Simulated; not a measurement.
Theory: DFT PBE, scalar-relativistic, plane waves, PAW. All cells share a 420 eV cutoff and Γ-centred k meshes spaced about 0.3 Å⁻¹ or finer (0.25 for metals, 2π included). No spin polarisation.

Temperature and zero-point effects are left out.

Compare these two cells of Si₆Sn, each relaxed at this level.

A.

Space group P6/m (No. 175). a = 7.323 Å, b = 7.323 Å, c = 2.619 Å, α = 90.00°, β = 90.00°, γ = 120.00°
```tsv
atom	site	symmetry	x	y	z
Si	6j	m..	0.3086	0.4527	0.0000
Sn	1a	6/m..	0.0000	0.0000	0.0000
```

B.

Space group P6/mmm (No. 191). a = 5.374 Å, b = 5.374 Å, c = 4.992 Å, α = 90.00°, β = 90.00°, γ = 120.00°
| atom | site | symmetry | x | y | z |
| --- | --- | --- | --- | --- | --- |
| Si | 6i | 2mm | 0.5000 | 0.0000 | 0.2547 |
| Sn | 1a | 6/mmm | 0.0000 | 0.0000 | 0.0000 |

Question: Which is lower in energy, and by how much?

Answer: B is lower, by 17 meV/atom. A has space group P6/m (No. 175), 17.4 Å³/atom and no gap on its mesh; B has space group P6/mmm (No. 191), 17.8 Å³/atom and no gap. Counting Si atoms around Sn (those within 1.25 times the shortest such distance or 1.15 times the sum of covalent radii, 1.27 where that leaves under three; the shortest distance is added where it exceeds 1.18 times the sum of covalent radii), A has Sn 6 and B has Sn 12 from 3.0 Å. Even the lower one lies +0.39 eV/atom against the reference forms of the elements (uncorrected), so neither is stable at this level. Both come from trial cells of a structure search, whose lowest cell (Cmcm, 19.4 Å³/atom) lies 186 meV/atom below the lower of the two.

The k mesh leaves some 4 meV/atom of noise in the energy of each metallic cell. Cells relaxed within their symmetry can be saddle points. Some structure types and database cells were kept out of the candidates from the start, so a known form may be missing.

Cost: 3 of the runs behind this (PBE cell relaxation; inputs of 7 to 14 atoms) took 79 s to 11 min of wall time each, on one thread of AMD EPYC (Zen 3). Launch command: `dft run input.yaml --threads 1 --pin off --max-ram 2560MiB --backend cpu --events-out ev --progress --plain --runs-dir out`. The hosts were shared, and the program was a development build.
